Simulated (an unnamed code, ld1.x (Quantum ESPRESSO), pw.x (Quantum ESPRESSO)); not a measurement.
Equation-of-state test of one PAW potential (vanadium)

```
Element                 : V
Generator               : ld1.x (Quantum ESPRESSO) 7.5
Type                    : PAW
Functional              : PBEsol
Relativity              : scalar-relativistic
Frozen core             : [Ne] 3s2
Valence charge          : 11
Reference configuration : 3p6 3d3 4s2 4p0
Partial waves           : 4s (bound): rcut 2.20, rcutus 2.90 bohr; 4s channel at 0.25 Ry: rcut 2.20, rcutus 2.90 bohr; 3p (bound): rcut 1.50, rcutus 2.05 bohr; 4p (bound, empty): rcut 1.50, rcutus 2.05 bohr; 3d (bound): rcut 1.54, rcutus 1.64 bohr; 3d channel at 0.1 Ry: rcut 1.54, rcutus 1.64 bohr
Local potential         : all-electron potential smoothed inside 2.75 bohr (lloc = -1)
Core correction         : none
Augmentation charge     : PSQ, radius 1.50 bohr
```

Crystal test: bcc V in pw.x 7.5, no spin, 16³ k-points, Fermi–Dirac smearing 0.01 Ry, cutoffs 75/600 Ry. The lattice is a test structure that the element need not adopt, and mesh and smearing are coarse.

pw.x input:

```
&control
  calculation='scf', prefix='x', pseudo_dir='./', outdir='./tmp', tstress=.true., disk_io='none'
/
&system
  ibrav=0, nat=1, ntyp=1, ecutwfc=75, ecutrho=600, nbnd=13,
  occupations='smearing', smearing='fd', degauss=0.01
/
&electrons
  conv_thr=1e-09, mixing_beta=0.4, electron_maxstep=70
/
ATOMIC_SPECIES
V 1.0 V.UPF
CELL_PARAMETERS angstrom
  -1.47827959 1.47827959 1.47827959
  1.47827959 -1.47827959 1.47827959
  1.47827959 1.47827959 -1.47827959
ATOMIC_POSITIONS crystal
V 0.0000 0.0000 0.0000
K_POINTS automatic
16 16 16 0 0 0
```

```bash
pw.x < V.scf.in > V.scf.out
```

Question: How does the run end?

Answer: Failed: no self-consistency to 1e-9 Ry within 70 iterations. The largest radius (2.90 bohr) exceeds half the bond length (2.42 bohr), so the spheres overlap, which is one possible source of error among others. Atomic configuration tests: test run stopped at test 4 of 7 (negative rho), 2 before it not solved. The log shows:

```
     charge density cutoff     =     600.0000  Ry
     scf convergence threshold =      1.0E-09
     Exchange-correlation= SLA  PW   PSX  PSC
     number of k points=   145  Fermi-Dirac smearing, width (Ry)=  0.0100
     iteration #  1     ecut=    75.00 Ry     beta= 0.40
     total energy              =    -168.68781317 Ry
     estimated scf accuracy    <       2.09341535 Ry
     iteration #  2     ecut=    75.00 Ry     beta= 0.40
     negative rho (up, down):  3.741E-03 0.000E+00
     total energy              =    -168.70985401 Ry
     estimated scf accuracy    <       0.20121293 Ry
     iteration #  3     ecut=    75.00 Ry     beta= 0.40
     negative rho (up, down):  7.153E-02 0.000E+00
     total energy              =    -168.68650623 Ry
     estimated scf accuracy    <       0.10074582 Ry
     iteration #  4     ecut=    75.00 Ry     beta= 0.40
     negative rho (up, down):  7.206E-02 0.000E+00
     total energy              =    -168.68862696 Ry
     estimated scf accuracy    <       0.00575668 Ry
     [... 62 iterations left out ...]
     iteration # 67     ecut=    75.00 Ry     beta= 0.40
     negative rho (up, down):  9.066E-02 0.000E+00
     total energy              =    -168.68332211 Ry
     estimated scf accuracy    <       0.00096022 Ry
     iteration # 68     ecut=    75.00 Ry     beta= 0.40
     negative rho (up, down):  9.041E-02 0.000E+00
     total energy              =    -168.68343009 Ry
     estimated scf accuracy    <       0.00001294 Ry
     iteration # 69     ecut=    75.00 Ry     beta= 0.40
     negative rho (up, down):  9.048E-02 0.000E+00
     total energy              =    -168.68341298 Ry
     estimated scf accuracy    <       0.00001521 Ry
     iteration # 70     ecut=    75.00 Ry     beta= 0.40
     negative rho (up, down):  9.050E-02 0.000E+00
     total energy              =    -168.68340838 Ry
     estimated scf accuracy    <       0.00000005 Ry
     convergence NOT achieved after  70 iterations: stopping
     Message from routine punch:
     Nothing written, as per user request (disk_io='none')
```
